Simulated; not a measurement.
# ScAlN2: short molecular dynamics of a 16-atom cell, part 2 of 2

How do the atoms of ScAlN2 (ordering on wurtzite) move when started on their sites? Runs: PBE, 20 steps of 1.5 fs under a Nosé-Hoover thermostat at 200 K; r2SCAN, 20 steps of 2 fs under a Langevin thermostat at 300 K. The cell is a 2×2×1 supercell of the structure relaxed with r2SCAN.

Plane waves.

## 8. Snapshots as a file

Positions (Å) and forces (eV/Å):

```xyz
16
Lattice="6.645 0.000 0.000 -3.322 5.754 0.000 0.000 0.000 5.167" Properties=species:S:1:pos:R:3:forces:R:3 pbc="T T T" time_fs=6.0 T=204 dE=0.1389
Al   -0.026    1.921    0.006    0.363    0.008   -0.245
Sc    1.632    0.969    2.510    0.166   -0.420    0.035
N    -0.007    1.920    1.854   -0.210   -0.030    0.376
N     1.638    0.958    4.669    0.390    0.108   -0.024
Al   -1.638    4.827   -0.031   -0.201   -0.502    0.495
Sc    0.025    3.840    2.497   -0.339   -0.310    0.249
N    -1.631    4.779    1.883   -0.501    0.275   -0.261
N     0.013    3.805    4.666   -0.056    0.595   -0.080
Al    3.324    1.901    0.001   -0.010    0.249    0.002
Sc    4.967    0.945    2.511    0.474    0.537    0.198
N     3.313    1.877    1.889   -0.137    0.819   -0.231
N     5.025    0.966    4.669   -0.820   -0.194   -0.056
Al    1.658    4.800    0.015    0.152   -0.064   -0.604
Sc    3.328    3.843    2.521   -0.052   -0.199   -0.337
N     1.642    4.826    1.849    0.680   -0.584    0.446
N     3.321    3.857    4.669    0.102   -0.286    0.036
16
Lattice="6.645 0.000 0.000 -3.322 5.754 0.000 0.000 0.000 5.167" Properties=species:S:1:pos:R:3:forces:R:3 pbc="T T T" time_fs=14.0 T=144 dE=0.4074
Al   -0.058    1.937    0.029    0.713   -0.074   -0.620
Sc    1.597    0.980    2.514    0.360   -0.766    0.065
N    -0.045    1.920    1.856    0.003    0.073    0.535
N     1.613    0.975    4.679    0.707    0.053   -0.023
Al   -1.610    4.852   -0.054   -0.580   -0.771    0.845
Sc    0.053    3.843    2.484   -0.713   -0.483    0.473
N    -1.616    4.756    1.900   -0.545    0.788   -0.528
N     0.017    3.793    4.647   -0.006    0.983    0.153
Al    3.337    1.883    0.024   -0.264    0.591   -0.210
Sc    4.949    0.937    2.517    0.524    0.761    0.432
N     3.294    1.855    1.912   -0.198    1.177   -0.385
N     5.041    0.981    4.671   -1.341   -0.448    0.000
Al    1.661    4.802    0.030    0.311   -0.065   -1.098
Sc    3.338    3.856    2.535   -0.102   -0.547   -0.435
N     1.650    4.838    1.839    0.841   -0.741    0.648
N     3.316    3.885    4.668    0.289   -0.532    0.147
16
Lattice="6.645 0.000 0.000 -3.322 5.754 0.000 0.000 0.000 5.167" Properties=species:S:1:pos:R:3:forces:R:3 pbc="T T T" time_fs=20.0 T=173 dE=0.4385
Al   -0.078    1.949    0.037    0.770   -0.198   -0.583
Sc    1.570    0.986    2.518    0.649   -0.822    0.025
N    -0.082    1.929    1.878    0.188    0.046    0.088
N     1.619    0.999    4.681    0.479   -0.090    0.046
Al   -1.597    4.859   -0.054   -0.837   -0.583    0.841
Sc    0.073    3.844    2.481   -1.194   -0.196    0.458
N    -1.622    4.759    1.895   -0.116    0.814   -0.419
N     0.011    3.807    4.640    0.089    0.840    0.314
Al    3.343    1.890    0.042   -0.496    0.659   -0.462
Sc    4.934    0.931    2.537    0.301    0.810    0.164
N     3.279    1.856    1.916   -0.185    1.074   -0.288
N     5.018    0.984    4.643   -1.035   -0.363    0.607
Al    1.655    4.804    0.030    0.469   -0.046   -0.973
Sc    3.339    3.865    2.545    0.172   -0.825   -0.428
N     1.685    4.831    1.850    0.378   -0.538    0.293
N     3.312    3.902    4.659    0.368   -0.580    0.317
16
Lattice="6.645 0.000 0.000 -3.322 5.754 0.000 0.000 0.000 5.167" Properties=species:S:1:pos:R:3:forces:R:3 pbc="T T T" time_fs=26.0 T=244 dE=0.4037
Al   -0.088    1.965    0.032    0.644   -0.348   -0.337
Sc    1.552    0.981    2.523    0.935   -0.521   -0.025
N    -0.107    1.942    1.906    0.237   -0.080   -0.456
N     1.644    1.029    4.685   -0.090   -0.275    0.046
Al   -1.590    4.869   -0.036   -0.992   -0.351    0.549
Sc    0.092    3.844    2.485   -1.548    0.306    0.307
N    -1.637    4.782    1.869    0.485    0.500    0.042
N     0.008    3.841    4.643    0.145    0.385    0.336
Al    3.331    1.906    0.060   -0.478    0.692   -0.759
Sc    4.917    0.933    2.556    0.048    0.660   -0.322
N     3.263    1.888    1.912   -0.103    0.499    0.032
N     4.974    0.974    4.623   -0.364   -0.051    1.169
Al    1.660    4.802    0.020    0.511    0.049   -0.559
Sc    3.339    3.869    2.550    0.679   -0.971   -0.248
N     1.734    4.811    1.863   -0.537    0.024   -0.077
N     3.312    3.909    4.661    0.428   -0.518    0.302
16
Lattice="6.645 0.000 0.000 -3.322 5.754 0.000 0.000 0.000 5.167" Properties=species:S:1:pos:R:3:forces:R:3 pbc="T T T" time_fs=34.0 T=213 dE=0.4891
Al   -0.093    1.984    0.009    0.458   -0.446    0.220
Sc    1.541    0.966    2.540    0.931    0.240   -0.134
N    -0.129    1.957    1.927    0.242   -0.308   -0.776
N     1.683    1.068    4.702   -1.097   -0.616   -0.222
Al   -1.589    4.880   -0.005   -0.924   -0.080    0.003
Sc    0.096    3.842    2.493   -1.479    0.884    0.026
N    -1.661    4.828    1.840    1.031   -0.178    0.776
N     0.007    3.888    4.653    0.107   -0.274    0.186
Al    3.304    1.938    0.072   -0.235    0.594   -0.708
Sc    4.894    0.941    2.577   -0.216    0.442   -0.822
N     3.228    1.933    1.909    0.225   -0.215    0.468
N     4.885    0.950    4.640    0.774    0.394    0.998
Al    1.676    4.801   -0.009    0.343    0.128    0.223
Sc    3.351    3.865    2.560    0.718   -0.734   -0.190
N     1.769    4.799    1.864   -1.198    0.390   -0.068
N     3.333    3.899    4.681    0.319   -0.220    0.020
16
Lattice="6.645 0.000 0.000 -3.322 5.754 0.000 0.000 0.000 5.167" Properties=species:S:1:pos:R:3:forces:R:3 pbc="T T T" time_fs=40.0 T=184 dE=0.5293
Al   -0.084    1.987   -0.003    0.274   -0.324    0.576
Sc    1.548    0.957    2.553    0.651    0.800   -0.182
N    -0.135    1.970    1.934    0.175   -0.778   -0.745
N     1.684    1.071    4.714   -1.344   -0.595   -0.317
Al   -1.607    4.884    0.022   -0.506   -0.089   -0.410
Sc    0.089    3.838    2.503   -1.187    1.125   -0.055
N    -1.646    4.856    1.841    0.804   -0.602    1.098
N     0.003    3.900    4.666    0.078   -0.462    0.004
Al    3.291    1.960    0.061   -0.238    0.421   -0.152
Sc    4.877    0.945    2.589   -0.106    0.322   -1.025
N     3.210    1.967    1.919    0.382   -0.689    0.314
N     4.830    0.944    4.674    1.394    0.473    0.388
Al    1.685    4.807   -0.035    0.034    0.030    0.824
Sc    3.372    3.855    2.564    0.198    0.014   -0.295
N     1.757    4.798    1.854   -0.707    0.358    0.289
N     3.356    3.891    4.706    0.097   -0.003   -0.312
```

## 9. What came out

This closing draws on all 2 parts.

| quantity | value |
| --- | --- |
| run 1: length | 20 steps of 1.5 fs |
| run 1: temperature, first and last step | 200 and 135 K |
| run 1: temperature, second half | mean 84 K, from 32 to 135 K |
| run 1: potential energy, second half | +14 meV/atom from this run's first step |
| run 1: largest change of the conserved energy | 0.11 meV/atom |
| run 1: mean square displacement, second half | Al 0.003, N 0.002, Sc 0.002 Å² |
| run 2: length | 20 steps of 2 fs |
| run 2: temperature, first and last step | 281 and 184 K |
| run 2: temperature, second half | mean 212 K, from 173 to 247 K |
| run 2: potential energy, second half | +29 meV/atom from this run's first step |
| run 2: mean square displacement, second half | Sc 0.008, N 0.007, Al 0.006 Å² |

What this shows: Run 1: Against a set 200 K the second half averages 84 K, going from 32 to 135 K over that half; 14 meV/atom has gone into potential energy, and a thermostat that acts over some 100 fs has not made it up in 30 fs. The conserved energy strays from its start by at most 0.11 meV/atom, 0.9 % of the mean kinetic energy, so a step of 1.5 fs is short enough over this time. The farthest move is 0.09 Å, against a mean nearest distance of 1.9 Å at the start: no atom has changed site so far. Run 2: Against a set 300 K the second half averages 212 K with a spread of 25 K (in equilibrium 16 atoms would scatter by about 61 K, over a far longer run); 29 meV/atom has gone into potential energy, and a thermostat that acts over some 100 fs has not made it up in 40 fs. The farthest move is 0.14 Å, against a mean nearest distance of 1.9 Å at the start: no atom has changed site so far. 40 fs on 16 atoms is far too short and small for converged averages.

Wall time of the runs with 16 atoms in the input: PBE dynamics run, 2.1 min; r2SCAN dynamics run, 6.6 min. They ran on 4 threads of Arm Neoverse N1. Launch command: `dft run input.yaml --threads 4 --pin off --max-ram 3686MiB --backend cpu --events-out ev --progress --plain --runs-dir out`. The times give a sense of scale, and aren't a controlled comparison. The hosts were shared with other jobs. The program was a development build.
